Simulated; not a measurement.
# GdP (rocksalt type): how the settings move a single-point run

How sensitive is a single-point run of GdP (rocksalt type) to its settings? A reference run comes first, then one run with altered input.

Computed with an electronic-structure code (reference: DFT, PBEsol, PAW with the program's default frozen-core files, scalar-relativistic, unless a step's input says otherwise).

3 further runs of the same task are left out: 3 that didn't finish.

## (1) The starting structure

It takes space group Fm-3m (No. 225, cubic). The conventional cell has a = 5.457 Å, b = 5.457 Å, c = 5.457 Å, α = 90.00°, β = 90.00°, γ = 90.00°. Gd (site symmetry m-3m) is surrounded by 6 P at 2.73 Å. P (site symmetry m-3m) has 6 Gd at 2.73 Å as nearest neighbours.

Structure file:

```
Gd P
1.0
     0.00000    2.72869    2.72869
     2.72869    0.00000    2.72869
     2.72869    2.72869    0.00000
Gd P
1 1
Cartesian
  0.0000 0.0000 0.0000
  2.7287 2.7287 2.7287
```

## (2) Baseline

Contents of input.yaml:

```yaml
crystal:
  lattice:
    - [0.0, 2.7286863814, 2.7286863814]
    - [2.7286863814, 0.0, 2.7286863814]
    - [2.7286863814, 2.7286863814, 0.0]
  atoms:
    - { symbol: Gd, position: [0.0, 0.0, 0.0], spin: 7.0 }
    - { symbol: P, position: [0.5, 0.5, 0.5] }
magnetization:
  spin_polarized: true
kpoints:
  mp_grid: { grid: [13, 13, 13] }
scf:
  occupations: { method: fermi_dirac, width: 0.05 }
hamiltonian:
  xc: pbesol
  pseudopotentials: { kind: paw }
output:
  forces: true
  stress: true
  eigenvalues: true
basis:
  ecutwfc: 800
```

The run is started by

```sh
dft run input.yaml --threads 1 --pin off --max-ram 3072MiB --backend cpu --events-out ev --progress --plain --runs-dir out
```

## (3) Changed: xc rpbe

input.yaml: that of step 2 with these lines changed.

```diff
@@ -15,3 +15,3 @@
 hamiltonian:
-  xc: pbesol
+  xc: rpbe
   pseudopotentials: { kind: paw }
```

**Question.** What will these runs give? Wanted: for each run, ending; energy change; pressure; abs. moment; force.

**Answer**, as computed:

| run | ending | energy change | pressure (GPa) | abs. moment (μB) | force (eV/Å) | cycles | time |
| --- | --- | --- | --- | --- | --- | --- | --- |
| reference | converged | - | 10.9 | 7.13 | 0.00 | 11 | 15 s |
| 1: xc rpbe | converged | not comparable | 18.1 | 7.14 | 0.00 | 11 | 16 s |

Residual by cycle in the longest SCF loop of each run; runs are numbered as in the table. The quantity is the density residual dr2, in eV.

| cycle | reference | run 1 |
| --- | --- | --- |
| 1 | 0.312 | 0.38 |
| 2 | 0.199 | 0.244 |
| 3 | 0.0457 | 0.0489 |
| 4 | 0.0133 | 0.0139 |
| 5 | 0.0015 | 0.00149 |
| 6 | 9.9e-4 | 9.1e-4 |
| 7 | 0.00101 | 9.9e-4 |
| 8 | 3.3e-5 | 4.0e-5 |
| 9 | 8.6e-7 | 1.6e-6 |
| 10 | 2.5e-8 | 4.1e-8 |
| 11 | 2.1e-8 | 9.0e-9 |

**Reading.** After a change of functional the difference of the totals has no physical meaning; the pressure goes from 10.9 to 18.1 GPa. At this fixed cell a higher pressure means that this functional prefers a larger volume than the reference.

Time and hardware: of two timed runs behind this (inputs of 2 atoms), the shorter took 15 s of wall time and the longer 16 s, on one thread of Intel Xeon Platinum 8488C (Sapphire Rapids). The hosts were shared with other jobs. The program was a development build.
